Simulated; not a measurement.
## Notes on SrCuSn$_{2}$

```yaml
crystal:
  lattice:
    - [4.65772, -0.00501, 0.06060]
    - [2.33958, -9.73849, 0.05504]
    - [-0.05994, 0.01144, -4.59349]
  atoms:
    - { symbol: Sn, position: [0.05443, 0.91068, 0.75675] }
    - { symbol: Sn, position: [0.99719, 0.07810, 0.26121] }
    - { symbol: Sr, position: [0.41087, 0.20663, 0.70692] }
    - { symbol: Sr, position: [0.63177, 0.77957, 0.24993] }
    - { symbol: Sn, position: [0.71669, 0.51336, 0.81671] }
    - { symbol: Sn, position: [0.27679, 0.48959, 0.22337] }
    - { symbol: Cu, position: [0.17854, 0.65040, 0.70630] }
    - { symbol: Cu, position: [0.82312, 0.34857, 0.25199] }
```

Single point with r2SCAN, no spin polarisation. Cutoff 500 eV, PAW datasets, 4×2×4 (shifted by 0.5, 0, 0.5 steps) k mesh, fermi-dirac filling (width 0.1 eV).

- Forces: The largest is on Sn5: 2.12 eV/Å, components (0.95, 0.64, 1.79). It makes 117° with the line to a nearest neighbour, Cu8 at 2.57 Å.
- Electronic structure: It is a metal, with about 2.9 states/eV a cell as the mean within 0.25 eV of the Fermi level, mostly Sn p (69 %).
- Stress: The pressure is 0.3 GPa (compression positive), so with the atoms held at these fractions the cell is close to zero pressure; the forces are large, so a full relaxation may end otherwise. The principal stresses -0.5, 0.1, 1.4 GPa differ, so its shape would change too.
- Contacts: Sn–Cu at 2.54 Å: least valence density 0.38 e/Å³ and ELF 0.37 there. Sn–Sn at 2.81 Å: least valence density 0.34 e/Å³ and ELF 0.54 there. Sr–Sn at 3.23 Å: least valence density 0.13 e/Å³ and ELF 0.15 there. Both are smooth PAW fields, read partly inside the augmentation spheres.

Origin: a strained cell with displaced atoms, so it need not be a known compound. Caveats: the k mesh is coarse if the cell is a metal; atoms or cell far from equilibrium.

Time and hardware: the run behind this (8 atoms in its input) took 86 s of wall time on 2 threads (processor not recorded). The program was a development build.
